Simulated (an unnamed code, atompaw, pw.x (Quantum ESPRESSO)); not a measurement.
Equation-of-state test of one PAW (atompaw) potential (Mo)

```json
{"Element": "Mo", "Generator": "atompaw 4.2.0.5", "Type": "PAW", "Functional": "PBEsol", "Relativity": "scalar-relativistic", "Frozen core": "[Ar] 3d10", "Valence charge": "14", "Reference configuration": "4s2 4p6 4d5 5s1 5p0", "Partial waves": "4s (bound): rc 1.30 bohr; 5s (bound): rc 2.25 bohr; 4p (bound): rc 1.45 bohr; 5p (bound, empty): rc 2.65 bohr; 4d (bound): rc 2.70 bohr; 4d channel at 4.85 Ry: rc 2.70 bohr", "Local potential": "bessel scheme, radius 2.25 bohr", "Core correction": "smooth core density matched at 1.70 bohr", "Augmentation charge": "besselshape compensation charge, radius 2.00 bohr; PAW radius 2.70 bohr; waves and projectors: custom rrkj gramschmidtortho"}
```

Crystal test: fcc Mo in pw.x 7.5, no spin, 14³ k-points, Fermi–Dirac smearing 0.01 Ry, cutoffs 85/850 Ry. The reference is all-electron LAPW (unnamed code) with the same functional, mesh and smearing; V0 and B0 come from Birch–Murnaghan fits to the pressures at five volumes. Errors are pseudo minus all-electron; Δ is the rms difference of the E(V) curves that follow from these fits, minima aligned, over ±6 % about the mean V0. Mesh and smearing are coarse, so the numbers serve the comparison and aren't converged zero-temperature values; the lattice is a test structure that the element need not adopt.

All-electron: a0 = 3.963 Å (V0 = 15.56 Å³/atom), B0 = 253.7 GPa.

Question: How far does the potential miss the all-electron equation of state?

Answer: mean pressure error (GPa): +71.20. The pressure does not cross zero within the volumes sampled, so no fit is given. This is a poor potential for the solid.

```json
{"V (Å³/atom)": "14.770", "P all-electron (GPa)": "14.63", "P pseudo (GPa)": "97.76"}
{"V (Å³/atom)": "15.158", "P all-electron (GPa)": "6.95", "P pseudo (GPa)": "83.37"}
{"V (Å³/atom)": "15.547", "P all-electron (GPa)": "0.18", "P pseudo (GPa)": "70.70"}
{"V (Å³/atom)": "15.936", "P all-electron (GPa)": "-5.80", "P pseudo (GPa)": "59.49"}
{"V (Å³/atom)": "16.324", "P all-electron (GPa)": "-11.08", "P pseudo (GPa)": "49.53"}
```

Question: At the middle volume, how do free energy and pressure move when the wave cutoff is lowered (ecutrho held at 850 Ry)?

Answer:

```tsv
cutoff (Ry)	shift of F (meV/atom)	shift of P (GPa)
38	+103.0	-2.33
51	+50.0	-0.27
68	+11.6	-0.39
```

Input at the middle volume:

```
&control
  calculation='scf', prefix='x', pseudo_dir='./', outdir='./tmp', tstress=.true., disk_io='none'
/
&system
  ibrav=0, nat=1, ntyp=1, ecutwfc=85, ecutrho=850, nbnd=15,
  occupations='smearing', smearing='fd', degauss=0.01
/
&electrons
  conv_thr=1e-09, mixing_beta=0.4, electron_maxstep=70
/
ATOMIC_SPECIES
Mo 1.0 Mo.UPF
CELL_PARAMETERS angstrom
  0.00000000 1.98094401 1.98094401
  1.98094401 0.00000000 1.98094401
  1.98094401 1.98094401 0.00000000
ATOMIC_POSITIONS crystal
Mo 0.0000 0.0000 0.0000
K_POINTS automatic
14 14 14 0 0 0
```

```bash
pw.x < Mo.scf.in > Mo.scf.out
```

Lines of the output:

```
Message from routine setup:
     using ibrav=0 with symmetry is DISCOURAGED, use correct ibrav instead
     lattice parameter (alat)  =       5.2940  a.u.
     unit-cell volume          =     104.9164 (a.u.)^3
     number of electrons       =        14.00
     number of Kohn-Sham states=           15
     kinetic-energy cutoff     =      85.0000  Ry
     charge density cutoff     =     850.0000  Ry
     scf convergence threshold =      1.0E-09
     Exchange-correlation= SLA PW PSX PSC
     number of k points=   104  Fermi-Dirac smearing, width (Ry)=  0.0100
     iteration #  1     ecut=    85.00 Ry     beta= 0.40
     total energy              =    -356.71739575 Ry
     estimated scf accuracy    <      10.87520514 Ry
     iteration #  2     ecut=    85.00 Ry     beta= 0.40
     total energy              =    -358.93231418 Ry
     estimated scf accuracy    <       0.97979598 Ry
     iteration #  3     ecut=    85.00 Ry     beta= 0.40
     total energy              =    -359.05011309 Ry
     estimated scf accuracy    <       0.70705118 Ry
     iteration #  4     ecut=    85.00 Ry     beta= 0.40
     total energy              =    -359.28766065 Ry
     estimated scf accuracy    <       0.53559306 Ry
     iteration #  5     ecut=    85.00 Ry     beta= 0.40
     total energy              =    -359.30869124 Ry
     estimated scf accuracy    <       0.02946567 Ry
     iteration #  6     ecut=    85.00 Ry     beta= 0.40
     total energy              =    -359.33233613 Ry
     estimated scf accuracy    <       0.03903754 Ry
     iteration #  7     ecut=    85.00 Ry     beta= 0.40
     total energy              =    -359.33571060 Ry
     estimated scf accuracy    <       0.00204055 Ry
     iteration #  8     ecut=    85.00 Ry     beta= 0.40
     c_bands:  1 eigenvalues not converged
     total energy              =    -359.33721464 Ry
     estimated scf accuracy    <       0.00008981 Ry
     iteration #  9     ecut=    85.00 Ry     beta= 0.40
     total energy              =    -359.33734283 Ry
     estimated scf accuracy    <       0.00010323 Ry
     iteration # 10     ecut=    85.00 Ry     beta= 0.40
     total energy              =    -359.33735060 Ry
     estimated scf accuracy    <       0.00000161 Ry
     iteration # 11     ecut=    85.00 Ry     beta= 0.40
     total energy              =    -359.33735700 Ry
     estimated scf accuracy    <       0.00000026 Ry
     iteration # 12     ecut=    85.00 Ry     beta= 0.40
     total energy              =    -359.33735728 Ry
     estimated scf accuracy    <       0.00000017 Ry
     iteration # 13     ecut=    85.00 Ry     beta= 0.40
     total energy              =    -359.33735730 Ry
     estimated scf accuracy    <          5.5E-09 Ry
     iteration # 14     ecut=    85.00 Ry     beta= 0.40
     total energy              =    -359.33735732 Ry
     estimated scf accuracy    <          1.5E-09 Ry
     iteration # 15     ecut=    85.00 Ry     beta= 0.40
     the Fermi energy is    20.2411 ev
!    total energy              =    -359.33735732 Ry
     estimated scf accuracy    <          3.8E-10 Ry
     smearing contrib. (-TS)   =      -0.00574714 Ry
     The total energy is F=E-TS. E is the sum of the following terms:
     one-electron contribution =     -13.94046414 Ry
     hartree contribution      =      25.48406251 Ry
     xc contribution           =     -16.62637666 Ry
     ewald contribution        =    -120.02764451 Ry
     one-center paw contrib.   =    -234.22118738 Ry
     convergence has been achieved in  15 iterations
          total   stress  (Ry/bohr**3)                   (kbar)     P=      707.05
     Message from routine punch:
     Nothing written, as per user request (disk_io='none')
```

The run at the middle volume (104 k-points, 15 iterations) took about 42 s on one core of a shared host (Intel(R) Xeon(R) Platinum 8375C CPU @ 2.90GHz, 64 threads, 248 GiB, load 27).
